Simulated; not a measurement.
## WC-type HfN

Method: PBE, scalar-relativistic; no spin polarisation; PAW, 420 eV, Γ-centred 14×14×12 mesh, 0.05 eV Gaussian smearing. The datasets are the program's generated set soft_2.

```
Hf N
1.0
     3.09901    0.00000    0.00000
    -1.54951    2.68383    0.00000
     0.00000    0.00000    2.91300
Hf N
1 1
Direct
  0.00000 0.00000 0.00000
  0.66667 0.33333 0.50000
```

This is a trial structure; measured cells of the compound in the Crystallography Open Database are in space group Fm-3m (rock salt).

The geometry was relaxed with PBE and stays fixed; the gap of the first row includes a band path, the others are on their meshes. A negative pressure means that the level wants a smaller cell.

```json
{"level": "PBE", "k-mesh": "14×14×12", "gap (eV)": "metal", "P (GPa)": "0.0", "f electrons (Löwdin)": "13.99", "rough cost (core-min)": "–"}
{"level": "LDA", "k-mesh": "14×14×12", "gap (eV)": "metal", "P (GPa)": "-13.8", "f electrons (Löwdin)": "13.99", "rough cost (core-min)": "0.14"}
{"level": "PBE with spin–orbit coupling", "k-mesh": "14×14×12", "gap (eV)": "metal", "P (GPa)": "-0.4", "f electrons (Löwdin)": "13.99", "rough cost (core-min)": "0.8"}
```

Q: Give the gap and the pressure for r²SCAN (14×14×12, 500 eV).

A: Gap zero (metallic), pressure -4.0 GPa; cost roughly 19 core-seconds.

Q: Give the gap and the pressure for PBEsol (14×14×12).

A: Gap zero (metallic), pressure -7.8 GPa; cost of the order of 10 core-seconds.

**Why the levels differ.**

To first order a pressure P at this geometry moves the equilibrium volume by ΔV/V ≈ P/B0, with B0 = 234 GPa from PBE's equation of state: r²SCAN −3.99/234.1 = −1.7 %, about 11.9 Å³/atom; PBEsol −7.81/234.1 = −3.3 %, about 11.7 Å³/atom; LDA −13.77/234.1 = −5.9 %, about 11.4 Å³/atom (from 12.11). These are estimates, not relaxations.

The pressures rise from LDA over PBEsol to PBE. The gradient terms favour an uneven density and so weaken the binding; PBEsol's are smaller than PBE's, and LDA has none.

The cell is a metal with an odd number of electrons, and spin polarisation wasn't tried.

Pressures are a third of the stress tensor's trace; costs are rough, on shared cores (Arm Neoverse V2).
